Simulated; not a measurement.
Structure search: one VSe₂ candidate

Method: DFT PBE, scalar-relativistic, plane waves, PAW. Cutoff 420 eV, Gaussian smearing, Γ-centred meshes. Cell and atoms relax first on a coarse mesh and then on a finer one. In between, the cell is made exact in the group found at 0.06 Å. In metals the finer mesh still leaves noise of several meV/atom or more. The steps can't lower the symmetry of their start. Collinear spin, starting moments V 2.0 μB.

The guess for VSe₂ was made by a generator: random cell by space group and Wyckoff sites (Immm, No. 71). Its size is a rough estimate.

```cif
data_structure
_symmetry_space_group_name_H-M 'Immm'
_symmetry_Int_Tables_number 71
_cell_length_a 3.4287
_cell_length_b 5.6622
_cell_length_c 7.0891
_cell_angle_alpha 90.000
_cell_angle_beta 90.000
_cell_angle_gamma 90.000
_cell_volume 137.63
loop_
_atom_site_label
_atom_site_type_symbol
_atom_site_symmetry_multiplicity
_atom_site_Wyckoff_symbol
_atom_site_fract_x
_atom_site_fract_y
_atom_site_fract_z
_atom_site_occupancy
V1 V 2 b 0.50000 0.00000 0.00000 1
Se1 Se 4 j 0.00000 0.50000 0.16330 1
```

Formation energies are uncorrected and refer to the elements' standard structures at the same level.

Task: What does it relax into?

Result: The symmetry goes from Immm (No. 71) to I4/mmm (No. 139). The volume per atom shrinks by 8.0 %, from 22.9 to 21.1 Å³. The shortest distance goes from 2.32 Å (Se–Se) to 2.64 Å (V–Se). The energy falls by about 1.3 eV/atom (the start's value is from the coarse mesh). The end is written in a standard setting, so origin, axes and order of atoms can differ from the start's. Conventional cell: a = 3.035 Å, c = 13.749 Å. Around V lie 8 Se at 2.64 Å and 4 V at 3.03 Å; Se has 4 V at 2.64 Å and 5 Se at 3.03–3.07 Å.

```cif
data_structure
_symmetry_space_group_name_H-M 'I4/mmm'
_symmetry_Int_Tables_number 139
_cell_length_a 3.0346
_cell_length_b 3.0346
_cell_length_c 13.7494
_cell_angle_alpha 90.000
_cell_angle_beta 90.000
_cell_angle_gamma 90.000
_cell_volume 126.61
loop_
_atom_site_label
_atom_site_type_symbol
_atom_site_symmetry_multiplicity
_atom_site_Wyckoff_symbol
_atom_site_fract_x
_atom_site_fract_y
_atom_site_fract_z
_atom_site_occupancy
V1 V 2 a 0.00000 0.00000 0.00000 1
Se1 Se 4 e 0.50000 0.50000 0.11154 1
```

Task: Give its energy and gap.

Result:

| Item | Value |
| --- | --- |
| Energy over the elements | −0.44 eV/atom |
| Gap on the 22×22×22 mesh of the 3-atom cell | 0 eV (a metal) |
| Net moment per atom | 0.20 μB |
| Moment by site | V 0.6 μB |

A negative formation energy is needed for stability but isn't enough: competing phases decide.

The last run used collinear spin and Gaussian smearing of 0.10 eV. Weakly bound directions are ill-defined at this level, which has no dispersion term. No Hubbard U is applied to the 3d shell of V. The reference form of Se is held partly by dispersion forces, which this level lacks. The magnetic state reached may not be the lowest. Symmetry constrained the relaxation, so the result can be a saddle point. Site moments count only spheres around the atoms; the net moment includes the space between them.

Wall times with 3 atoms in the input, where recorded: PBE single point, 8.2 s; PBE cell relaxation (2 runs), 3.6 to 11 min each. They ran on one thread of Intel Xeon 6975P-C (Granite Rapids). Launch command: `dft run input.yaml --threads 1 --pin off --max-ram 2560MiB --backend cpu --events-out ev --progress --plain --runs-dir out`. The times give a sense of scale, and aren't a controlled comparison. The hosts were shared, and the program was a development build.
